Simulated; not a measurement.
# Fe4N (Pm-3m): magnetic orders compared, part 2 of 3

Which of a few magnetic orders of Fe4N (Pm-3m) is lowest at one geometry?

DFT PBE, scalar-relativistic, plane waves, PAW. Earlier steps stand in the parts before.

### Step 4. Ferromagnetic, larger cell

Contents of input.yaml:

```yaml
crystal:
  lattice:
    - [0.0, 3.7775040034, 3.7775040034]
    - [3.7775040034, 0.0, 3.7775040034]
    - [3.7775040034, 3.7775040034, 0.0]
  atoms:
    - { symbol: Fe, position: [-0.25, 0.25, 0.25], spin: 2.5 }
    - { symbol: Fe, position: [0.25, -0.25, 0.25], spin: 2.5 }
    - { symbol: Fe, position: [0.25, 0.25, -0.25], spin: 2.5 }
    - { symbol: Fe, position: [0.25, 0.25, 0.25], spin: 2.5 }
    - { symbol: "N", position: [0.0, 0.0, 0.0] }
    - { symbol: Fe, position: [0.25, 0.75, 0.75], spin: 2.5 }
    - { symbol: Fe, position: [0.75, 0.25, 0.75], spin: 2.5 }
    - { symbol: Fe, position: [0.75, 0.75, 0.25], spin: 2.5 }
    - { symbol: Fe, position: [0.75, 0.75, 0.75], spin: 2.5 }
    - { symbol: "N", position: [0.5, 0.5, 0.5] }
basis:
  ecutwfc: 300
  ecutrho_ratio: 4
kpoints:
  mp_grid: { grid: [4, 4, 4] }
hamiltonian:
  xc: pbe
scf:
  occupations: { method: gaussian, width: 0.05 }
  lower_state_search: "off"
output:
  forces: true
  stress: true
  eigenvalues: true
  populations: true
magnetization:
  spin_polarized: true
```

Run with:

```
dft run input.yaml --threads 1 --pin off --max-ram 2560MiB --backend cpu --events-out ev --progress --plain --runs-dir out
```

Output:

```text
Warning: basis.ecutwfc = 300 eV is below the records' recommended 420 eV, and the density's cutoff is lower with it unless basis.ecutrho_ratio is high enough to keep the records' density cutoff: compare with a run at a higher cutoff
Warning: basis.ecutrho_ratio = 4 (ecutrho = 1200 eV) is below the records' recommended 1680 eV
Warning: RAYON_NUM_THREADS=1 ignored (pool sized by the plan → 1); use --threads N
Engine: dft, aarch64-unknown-linux-gnu
Pseudopotentials: kind: paw
Pseudopotential: Fe, paw, valence charge 16, recommended cutoff 420 eV (normal), Fe.paw
Pseudopotential: N, paw, valence charge 5, recommended cutoff 420 eV (normal), N.paw
Functional definition: PBE
  parameter kappa = 0.804
  parameter beta = 0.06672455060314922
  exchange = pbe_x(kappa = kappa, mu = beta*pi^2/3)
  correlation = pbe_c(beta = beta)
Crystal: 10 atoms, lattice volume = 107.806 Å³
Basis set: ecut = 300 eV, 1243 PW (Γ), exchange–correlation on 64×64×64 points (8 copies of the dense FFT grid, shifted against one another)
Bands: 95, of which v1, the nominal top of the filled ones, is band 69 counted from 1 (68 counted from 0)
Symmetry: 96 space group operations
Space group: Pm-3m (ITA 221), of the structure as read, at distance tolerance 4.8e-5 Å
Magnetic group: BNS 221.92 (UNI 1594), of the structure as read, at distance tolerance 4.8e-5 Å
k-points: 8 of 64
Non-local potential: Fe, projectors of the file, l = 0: 3, l = 1: 2, l = 2: 3, l = 3: 1
Non-local potential: N, projectors of the file, l = 0: 2, l = 1: 2, l = 2: 1
PAW form: soft (Blöchl's): semilocal exchange-correlation on the pseudo side does not see the compensation charge
PAW one-centre angular grid: Fe, 590 points (default); XC on 64 Gauss nodes
PAW one-centre angular grid: N, 110 points (default); XC on 64 Gauss nodes
Initial density: superposition of atomic densities (chi_scale 0.1, normalization cell, long waves kept (reshape's long-wave potential 0.01 eV rms))
Starting moments: Σ|m| = 20 μB on 8 of 10 sites
Initial wavefunctions: pseudopotential atomic-orbital guess
Functional: x = pbe(κ = 0.804, μ = 0.2195149727645171), c = pbe(β = 0.06672455060314922)
SCF iter   1: F=—  HF=-36608.394711 eV  |F-HF|=—  |Δ(HF+E_count)|=         —  Δρ=9.11e-2 (↑6.42e-2 ↓9.11e-2)  dr2=2.74e1  dr2_m=7.23e-1  M=17.160 μB ∫|m|=17.569 μB  β_m=0.30  ethr=3.10e-3  ⟨swp⟩=4.2  Hψ=4293  notcnv=0  defer=32
preconditioner: auto → Kerker (q_TF=auto, 2.843 Å⁻¹)  [metal: Δε(μ)=0.015 eV  Ē_g=8.159 eV  σ=0.050 eV  W_gap=0.17  n_scr=50 (ndim 8)  ℏωp=30.8 eV  f_vac=0.000  D(μ)=14.98/eV (n_scr^D=258)]
spin=Collinear: Kerker preconditioning applied to the charge; magnetization (m = ρ↑ − ρ↓) channel mixes plain (no charge-response kernel on spin).
SCF iter   2: F=—  HF=-36611.050475 eV  |F-HF|=—  |Δ(HF+E_count)|=    2.66e0  Δρ=1.83e-1 (↑1.10e-1 ↓1.83e-1)  dr2=9.12e1  dr2_m=2.58e0  M=15.677 μB ∫|m|=15.883 μB  β_m=0.30  ethr=3.10e-3  ⟨swp⟩=2.1  Hψ=2676  notcnv=0  defer=193
SCF iter   3: F=—  HF=-36608.115707 eV  |F-HF|=—  |Δ(HF+E_count)|=    2.93e0  Δρ=3.76e-2 (↑3.76e-2 ↓2.61e-2)  dr2=4.69e-1  dr2_m=8.38e-1  M=17.966 μB ∫|m|=18.337 μB  β_m=1.00  ethr=3.10e-3  ⟨swp⟩=2.5  Hψ=2278  notcnv=0  defer=192
SCF iter   4: F=—  HF=-36608.122759 eV  |F-HF|=—  |Δ(HF+E_count)|=   7.05e-3  Δρ=1.53e-2 (↑1.53e-2 ↓1.27e-2)  dr2=6.58e-2  dr2_m=1.60e-1  M=18.579 μB ∫|m|=19.155 μB  β_m=1.00  ethr=3.40e-4  ⟨swp⟩=2.0  Hψ=2805  notcnv=0  defer=192
SCF iter   5: F=—  HF=-36608.203040 eV  |F-HF|=—  |Δ(HF+E_count)|=   8.03e-2  Δρ=1.05e-2 (↑1.05e-2 ↓1.05e-2)  dr2=6.62e-2  dr2_m=8.93e-2  M=19.221 μB ∫|m|=19.835 μB  β_m=0.30  ethr=4.77e-5  ⟨swp⟩=2.0  Hψ=2047  notcnv=0  defer=192
Mixer restart at iter 5: flushing history
spin-set hold released at iteration 5 (site moments contracting): the magnetisation degrees of freedom join the quasi-Newton model from the next iteration; the mixer history was flushed
SCF iter   6: F=—  HF=-36608.400450 eV  |F-HF|=—  |Δ(HF+E_count)|=   1.97e-1  Δρ=9.63e-3 (↑9.40e-3 ↓9.63e-3)  dr2=2.19e-2  dr2_m=7.91e-2  M=19.350 μB ∫|m|=19.991 μB  β_m=0.65  ethr=4.77e-5  ⟨swp⟩=2.0  Hψ=2232  notcnv=0  defer=192
SCF iter   7: F=—  HF=-36608.744887 eV  |F-HF|=—  |Δ(HF+E_count)|=   3.44e-1  Δρ=3.52e-2 (↑1.24e-2 ↓3.52e-2)  dr2=2.40e0  dr2_m=1.75e-1  M=19.604 μB ∫|m|=20.295 μB  β_m=0.33  ethr=1.59e-5  ⟨swp⟩=2.4  Hψ=2661  notcnv=0  defer=192  recentre
SCF iter   8: F=—  HF=-36608.612408 eV  |F-HF|=—  |Δ(HF+E_count)|=   1.32e-1  Δρ=5.31e-3 (↑4.53e-3 ↓5.31e-3)  dr2=5.72e-3  dr2_m=2.16e-2  M=19.592 μB ∫|m|=20.314 μB  β_m=0.57  ethr=1.59e-5  ⟨swp⟩=2.1  Hψ=2986  notcnv=0  defer=184
SCF iter   9: F=—  HF=-36608.630563 eV  |F-HF|=—  |Δ(HF+E_count)|=   1.82e-2  Δρ=2.20e-3 (↑8.63e-4 ↓2.20e-3)  dr2=8.25e-3  dr2_m=9.48e-4  M=19.601 μB ∫|m|=20.400 μB  β_m=0.51  ethr=4.15e-6  ⟨swp⟩=2.0  Hψ=2633  notcnv=0  defer=184
SCF iter  10: F=—  HF=-36608.630220 eV  |F-HF|=—  |Δ(HF+E_count)|=   3.42e-4  Δρ=3.91e-4 (↑3.16e-4 ↓3.91e-4)  dr2=3.28e-4  dr2_m=3.93e-5  M=19.602 μB ∫|m|=20.395 μB  β_m=0.54  ethr=4.15e-6  ⟨swp⟩=1.9  Hψ=1553  notcnv=0  defer=184
SCF iter  11: F=—  HF=-36608.630240 eV  |F-HF|=—  |Δ(HF+E_count)|=   2.01e-5  Δρ=1.54e-4 (↑1.51e-4 ↓1.54e-4)  dr2=1.82e-5  dr2_m=1.48e-5  M=19.602 μB ∫|m|=20.397 μB  β_m=0.76  ethr=2.38e-7  ⟨swp⟩=1.8  Hψ=1444  notcnv=0  defer=184
SCF iter  12: F=—  HF=-36608.630369 eV  |F-HF|=—  |Δ(HF+E_count)|=   1.29e-4  Δρ=1.23e-4 (↑4.34e-5 ↓1.23e-4)  dr2=2.90e-5  dr2_m=2.33e-6  M=19.603 μB ∫|m|=20.402 μB  β_m=0.88  ethr=1.32e-8  ⟨swp⟩=2.0  Hψ=1965  notcnv=0  defer=184
SCF iter  13: F=—  HF=-36608.630368 eV  |F-HF|=—  |Δ(HF+E_count)|=   1.41e-6  Δρ=8.21e-6 (↑8.21e-6 ↓7.26e-6)  dr2=2.09e-7  dr2_m=1.94e-8  M=19.602 μB ∫|m|=20.402 μB  β_m=0.94  ethr=1.32e-8  ⟨swp⟩=1.2  Hψ=1339  notcnv=0  defer=184
SCF iter  14: F=—  HF=-36608.630368 eV  |F-HF|=—  |Δ(HF+E_count)|=   1.16e-8  Δρ=1.67e-5 (↑5.19e-6 ↓1.67e-5)  dr2=4.52e-7  dr2_m=4.78e-8  M=19.603 μB ∫|m|=20.402 μB  β_m=0.94  ethr=7.25e-11  ⟨swp⟩=8.1  Hψ=5334  notcnv=0
SCF iter  15: F=-36608.630368 eV  HF=-36608.630368 eV  |F-HF|=2.84e-10  |Δ(HF+E_count)|=   2.89e-8  Δρ=1.08e-6 (↑1.08e-6 ↓1.07e-6)  dr2=1.25e-9  dr2_m=8.03e-10  M=19.603 μB ∫|m|=20.402 μB  ethr=7.25e-11  ⟨swp⟩=2.0  Hψ=4135  notcnv=0
SCF 1 converged in 15 iterations: F = -36608.630368 eV  dr2 = 1.25e-9
SCF converged after 15 iterations
Magnetization: 19.6025 μB (78.8013 up, 59.1987 down)
Absolute magnetization: 20.4024 μB (∫|ρ↑−ρ↓|, with the PAW one-centre terms)
Spin contamination: 0.2758 ħ² per cell (⟨S²⟩ above its minimum at these occupations)
Per-site moments (μB) at R_I (Å): [(2.140855277079206, 0.77911020070125), (2.140855277079205, 0.77911020070125), (2.1408552770792064, 0.77911020070125), (2.95399340729312, 1.101828212414932), (0.04250155004264404, 0.77911020070125), (2.140855277079207, 0.7791102007012498), (2.1408552770792055, 0.7791102007012498), (2.1408552770792064, 0.7791102007012498), (2.9539934072931193, 1.1018282124149315), (0.042501550042643915, 0.7791102007012498)]
Free energy (F): -36608.630368 eV
Harris-Foulkes:  -36608.630368 eV  (|F-HF|=2.84e-10)
Internal energy: -36608.627339 eV  (E = F + TS)
E sigma→0 (E₀):  -36608.628853 eV
Entropy (-TS):   -0.003029 eV (-0.303 meV/atom)
Fermi energy:    17.221647 eV
--- Per-component energies (eV) ---
  E_band       = -1849.861245
  E_kinetic    = 3062.721983
  E_local      = -17992.613006  (includes V_loc(G=0)·N_el)
  E_nonlocal   = 1923.105954
  E_hartree    = 7536.314630
  E_xc         = -1057.480077
  E_vxc        = -1359.604497  (∫ρ·V_xc dr)
  E_paw        = -11248.967974  (= ΣΔE_a)
  E_vpaw       = -2556.130322  (= ΣTr[D̂ρ^β])
  E_aug_tail   = 0.028296  (compensation charges beyond the density's cutoff)
  E_ewald      = -18831.737145
  E_smearing   = -0.003029  (= −TS)
  E_closure    = 0.000000  (closes the sum)
  Σ components = -36608.630368   (vs F -36608.630368, Δ=0.00e0)
--- Forces (eV/Å), atoms counted from 1 ---
  atom   1  Fe     0.00000000    -0.00000000     0.00000000
  atom   2  Fe     0.00000000     0.00000000    -0.00000000
  atom   3  Fe    -0.00000000    -0.00000000    -0.00000000
  atom   4  Fe     0.00000000     0.00000000     0.00000000
  atom   5  N     -0.00000000     0.00000000    -0.00000000
  atom   6  Fe     0.00000000     0.00000000    -0.00000000
  atom   7  Fe     0.00000000     0.00000000     0.00000000
  atom   8  Fe     0.00000000    -0.00000000     0.00000000
  atom   9  Fe     0.00000000     0.00000000     0.00000000
  atom  10  N     -0.00000000     0.00000000    -0.00000000
  max |Σ_I F_I| component: 1.08e-26 eV/Å
--- Stress (GPa, compression-positive) ---
       -1.404062       0.000000      -0.000000
        0.000000      -1.404062      -0.000000
        0.000000       0.000000      -1.404062
  P = ⅓ Tr σ = -1.4041 GPa (-14.041 kbar)
--- Band table (eV; the first three rows and the last of 16) ---
  k-point 0 ↑: bands = ["-71.5585", "-71.5568", "-71.3225", "-71.2989", "-71.2989", "-71.2989", "-71.2863", "-71.2863", "-37.6831", "-37.5987", "-37.5987", "-37.5987", "-37.5926", "-37.5926", "-37.5926", "-37.5208", "-37.5208", "-37.5208", "-37.4403", "-37.4403", "-37.2811", "-37.2811", "-37.2811", "-37.2252", "-37.2252", "-37.2252", "-37.2228", "-37.2228", "-37.2228", "-37.1783", "-37.1783", "-37.1783", "-0.4820", "1.2536", "8.7146", "8.7146", "8.7146", "10.2085", "12.1316", "12.1316", "12.1316", "12.4858", "12.5180", "12.5180", "12.7202", "12.7202", "12.7202", "13.3720", "13.3720", "13.3720", "14.3982", "14.3982", "14.3982", "14.4104", "14.4104", "14.4727", "14.4727", "14.4727", "15.2910", "15.2910", "15.8868", "15.8868", "15.8868", "15.9532", "15.9532", "16.2100", "16.2100", "16.2100", "16.2774", "16.2774", "16.2859", "16.2859", "16.2859", "16.3456", "16.4747", "16.4747", "16.4747", "16.5112", "16.5112", "16.5112", "18.9012", "18.9012", "18.9012", "19.3499", "21.9142", "21.9144", "21.9144", "21.9144", "24.6078", "24.6078", "26.5731", "26.5731", "26.5731", "27.5572", "29.6264"]
[... 3 lines left out ...]
--- Löwdin populations: 10 sites ---
  site symbol       q [e]    m [muB]
     0     Fe     15.6178     2.3153
     1     Fe     15.6178     2.3153
     2     Fe     15.6178     2.3153
     3     Fe     15.6339     2.9711
     4      N      5.7181     0.0998
     5     Fe     15.6178     2.3153
     6     Fe     15.6178     2.3153
     7     Fe     15.6178     2.3153
     8     Fe     15.6339     2.9711
     9      N      5.7181     0.0998
  spilling = 0.011513 (of n_electrons = 138.000000)
```

Run time: 23 s. Hardware: 1 thread of Arm Neoverse N1, shared host; peak memory 0.4 GiB.

Result: volume 10.781 Å³/atom, pressure -1.40 GPa, a metal on this mesh, moments in the atoms' spheres Fe 2.14, 2.95 μB.

[end of part 2 of 3]
